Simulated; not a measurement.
Level of theory: DFT PBE, scalar-relativistic, plane waves, PAW. Settings: cutoff 420 eV, Γ-centred meshes spaced at most about 0.3 Å⁻¹, and about 0.25 Å⁻¹ or finer for metals (2π included), Gaussian smearing. No spin polarisation.

These are static total energies at zero pressure.

Two forms of TeWS4 were relaxed alike.

A.

```
CELL_PARAMETERS angstrom
3.05658 0.00000 0.00000
0.00000 3.05658 0.00000
0.00000 0.00000 14.03823
ATOMIC_POSITIONS crystal
Te 0.50000 0.50000 0.50000
W 0.00000 0.00000 0.00000
S 0.00000 0.00000 0.62970
S 0.50000 0.50000 0.10207
S 0.50000 0.50000 0.89792
S 0.00000 0.00000 0.37030
```

B.

```
CELL_PARAMETERS angstrom
5.83141 0.00000 0.00000
0.00000 5.83141 0.00000
0.00000 0.00000 5.47947
ATOMIC_POSITIONS crystal
Te 0.50000 0.50000 0.00000
W 0.50000 0.50000 0.50000
S 0.78168 0.78168 0.50000
S 0.21832 0.21832 0.50000
S 0.78168 0.21832 0.50000
S 0.21832 0.78168 0.50000
```

Question: Which form is favoured at zero pressure, and by what margin per atom?

Answer: A is lower, by 161 meV/atom. A has space group P4/mmm (No. 123), 21.9 Å³/atom and no gap on its mesh; B has space group P4/mmm (No. 123), 31.1 Å³/atom and no gap. The shortest distance is 2.59 Å (W–S) in A and 2.32 Å (W–S) in B. Even the lower one lies +0.26 eV/atom against the reference forms of the elements (uncorrected), so neither is stable at this level. In A, Te has 8 S at 2.83 Å and 4 Te at 3.06 Å; W has 8 S at 2.59 Å and 4 W at 3.06 Å; around S on its first site lie 4 Te at 2.83 Å and 4 S at 3.06 Å; 1 more site not described. In B, Te is surrounded by 2 W at 2.74 Å and 8 S at 3.59 Å; W is surrounded by 4 S at 2.32 Å and 2 Te at 2.74 Å; S has 1 W at 2.32 Å, 2 S at 2.55 Å, 2 S at 3.29 Å, 2 Te at 3.59 Å and 1 S at 3.60 Å. Both come from invented guesses. The lowest form computed isn't among them: it has space group Cmmm (No. 65), 22.9 Å³/atom and lies 247 meV/atom below the best shown.

No dispersion correction is applied, so the spacing and binding between layers, chains or molecules are poorly described (P4/mmm at 21.9 Å³/atom), and this can change margins and order among such cells. Spin–orbit coupling, which can matter for Te and W, is left out. Cells relaxed within their symmetry can be saddle points. Some candidate types were left out of the draw beforehand, so a known form may be missing.
